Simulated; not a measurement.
Level of theory: DFT PBE, scalar-relativistic, plane waves, PAW. All cells share a 420 eV cutoff and Γ-centred k meshes spaced at most about 0.3 Å⁻¹ (about 0.25 or finer for metals, 2π included). No spin polarisation.

Temperature and zero-point effects are left out.

Two relaxed structures of BeBr3F4:

1.

```yaml
crystal:
  lattice:
    - [6.46004, 0.00000, 0.00000]
    - [0.00000, 3.01728, 0.00000]
    - [-1.52049, 0.00000, 9.60908]
  atoms:
    - { symbol: Be, position: [0.46850, 0.50000, 0.84906] }
    - { symbol: Br, position: [0.94184, 0.50000, 0.75135] }
    - { symbol: Br, position: [0.43564, 0.00000, 0.34387] }
    - { symbol: Br, position: [0.08571, 0.00000, 0.17926] }
    - { symbol: F, position: [0.63365, 0.50000, 0.74380] }
    - { symbol: F, position: [0.25165, 0.50000, 0.74790] }
    - { symbol: F, position: [0.48843, 0.00000, 0.91843] }
    - { symbol: F, position: [0.69457, 0.00000, 0.46632] }
```

2.

```yaml
crystal:
  lattice:
    - [7.17344, 0.00000, 0.00000]
    - [0.00000, 2.70345, 0.00000]
    - [-2.32696, 0.00000, 9.04363]
  atoms:
    - { symbol: Be, position: [0.50000, 0.50000, 0.50000] }
    - { symbol: Br, position: [0.50000, 0.00000, 0.00000] }
    - { symbol: Br, position: [0.00000, 0.50000, 0.00000] }
    - { symbol: Br, position: [0.00000, 0.00000, 0.50000] }
    - { symbol: F, position: [0.19827, 0.00000, 0.39804] }
    - { symbol: F, position: [0.54522, 0.50000, 0.36262] }
    - { symbol: F, position: [0.45477, 0.50000, 0.63738] }
    - { symbol: F, position: [0.80173, 0.00000, 0.60196] }
```

Question: Which would you expect to be lower, and how large is the difference?

Answer: Cell 1 is lower, by 156 meV/atom. Cell 1 has space group Pm (No. 6), 23.4 Å³/atom and no gap on its mesh; cell 2 has space group P2/m (No. 10), 21.9 Å³/atom and no gap. Counting F atoms around Be and Br (those within 1.25 times the shortest such distance or 1.15 times the sum of covalent radii; the shortest distance is added where it is long for a bond; a slash parts the counts of unlike sites), cell 1 has Be 4, Br 1/2/6 from 3.9 Å and cell 2 has Be 2, Br 2/4 from 3.6 Å/4+2 from 3.9 Å. Cell 1 holds Br–Br pairs (shortest 2.56 Å); in cell 2 the shortest Br–Br distance is 2.70 Å, near bonding range too. Both come from invented guesses.

No dispersion correction is applied, so the spacing and binding between layers, chains or molecules are poorly described (Pm, P2/m), and this can change margins and order among such cells. In Pm, P2/m an odd number of electrons in the primitive cell allows no gap without spin; a larger cell or a magnetic state could open one. Cells relaxed within their symmetry can be saddle points.
